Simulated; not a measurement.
The calculation used an electronic-structure code, DFT PBE, scalar-relativistic, plane waves, PAW. All cells share a 420 eV cutoff and Γ-centred k meshes spaced at most about 0.3 Å⁻¹ (about 0.25 or finer for metals, 2π included). No spin polarisation.

Temperature and zero-point effects are left out.

Compare these two cells of Al3Cl, each relaxed at this level.

A.

```xyz
4
Lattice="-1.4399 2.3878 5.7397 1.4399 -2.3878 5.7397 1.4399 2.3878 -5.7397" Properties=species:S:1:pos:R:3 pbc="T T T"
Al    1.4399    0.0000    2.4449
Al    0.0000    2.3878    3.2948
Al    0.0000    0.0000    0.0000
Cl    0.0000    2.3878    0.0000
```

B.

```xyz
8
Lattice="3.9400 -4.2626 0.0000 3.9400 4.2626 0.0000 0.0000 0.0000 4.9413" Properties=species:S:1:pos:R:3 pbc="T T T"
Al    3.9400    3.5285    1.2353
Al    3.9400   -3.5285    3.7059
Al    5.4813   -2.5630    1.2353
Al    2.3987    2.5630    3.7059
Al    5.4813    2.5630    3.7059
Al    2.3987   -2.5630    1.2353
Cl    3.9400   -0.8313    1.2353
Cl    3.9400    0.8313    3.7059
```

Question: Which form is favoured at zero pressure, and by what margin per atom?

Answer: They are level within the accuracy (under 1 meV/atom apart). A has space group Immm (No. 71), 19.7 Å³/atom and no gap on its mesh; B has space group Cmcm (No. 63), 20.7 Å³/atom and no gap. In A, Al on a site of symmetry mm2 is surrounded by 8 Al at 2.84–2.91 Å; around Al on a site of symmetry mmm lie 2 Cl at 2.39 Å and 6 Al at 2.84–2.88 Å; Cl has 2 Al at 2.39 Å. In B, around Al on a site of symmetry m2m lie 10 Al at 2.87–3.07 Å; Al on a site of symmetry m is surrounded by 1 Cl at 2.32 Å and 7 Al at 2.75–3.08 Å; Cl is surrounded by 2 Al at 2.32 Å. Both come from invented guesses. The lowest form computed isn't among them: it has space group P-3m1 (No. 164), 19.8 Å³/atom and lies 122 meV/atom below the best shown.

For metals, differences of a few meV/atom aren't resolved. Cells relaxed within their symmetry can be saddle points. Some structure types and database cells were kept out of the candidates from the start, so a known form may be missing.

The near-degeneracy of A and B probably reflects a balance between different aluminium packings and chlorine environments, not a shared bonding optimum. Both are best seen as chlorine-poor metals: chlorine takes up only a small part of the aluminium valence charge, and the rest stays in delocalised Al–Al bonding, consistent with the absence of a gap and with Al–Al distances close to those in the element.

The coordinates also show a common weakness. Chlorine atoms form straight rows in A and zigzag rows in B, with neighbours well inside the usual van der Waals contact. Repulsion between these negatively charged, closed-shell atoms probably contributes to the 122 meV/atom by which both miss the P-3m1 form. Because A is denser at essentially equal energy, compression should favour it over B.

None of this establishes Al3Cl as a compound: aluminium subchlorides typically disproportionate to the metal and the trichloride, and that reaction isn't tested by comparing forms of one composition.
